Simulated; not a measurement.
Mg, dhcp: geometry optimisation

Method: DFT, LDA (PW92), plane waves (420 eV) with PAW, scalar-relativistic. (PAW data from PBE, frozen cores regenerated.)

k-point mesh 11×11×3, Fermi-Dirac smearing 0.1 eV, no spin polarisation. Cell and atoms relax.

Starting structure:

```
Mg
1.0
     3.20305    0.00000    0.00000
    -1.60153    2.77392    0.00000
     0.00000    0.00000   10.46117
Mg
4
Cartesian
  0.0000 0.0000 0.0000
  0.0000 0.0000 5.2306
  0.0000 1.8493 2.6153
  1.6015 0.9246 7.8459
```

Question: What cell does the relaxation end in?

Answer: P6_3/mmc with a = 3.134 Å, c = 10.192 Å (c/a = 3.252); 21.67 Å³ per atom against 23.24 at the start (-6.7 %).

Question: How much energy does the relaxation gain?

Answer: 12.5 meV per atom.

Path of the relaxation (the plane waves are chosen anew near the end, which can shift the energy a little):

```json
{"step": "0", "E − E(final) (meV/atom)": "12.48", "V (Å³/atom)": "23.237", "P (GPa)": "-2.39", "max force (eV/Å)": "0.000"}
{"step": "1", "E − E(final) (meV/atom)": "0.30", "V (Å³/atom)": "21.908", "P (GPa)": "-0.42", "max force (eV/Å)": "0.000"}
{"step": "2", "E − E(final) (meV/atom)": "-0.02", "V (Å³/atom)": "21.641", "P (GPa)": "0.05", "max force (eV/Å)": "0.000"}
{"step": "3", "E − E(final) (meV/atom)": "-0.03", "V (Å³/atom)": "21.669", "P (GPa)": "0.00", "max force (eV/Å)": "0.000"}
{"step": "4", "E − E(final) (meV/atom)": "0.00", "V (Å³/atom)": "21.669", "P (GPa)": "0.00", "max force (eV/Å)": "0.000"}
```

Time and hardware: the run behind this (4 atoms in its input) needed 6.7 s on 2 threads of Intel Xeon Platinum 8488C (Sapphire Rapids). The command was `dft run input.yaml --threads 2 --pin off --max-ram 5120MiB --backend cpu --events-out ev --progress --plain --runs-dir out`. The host was shared with other jobs. The program was a development build.
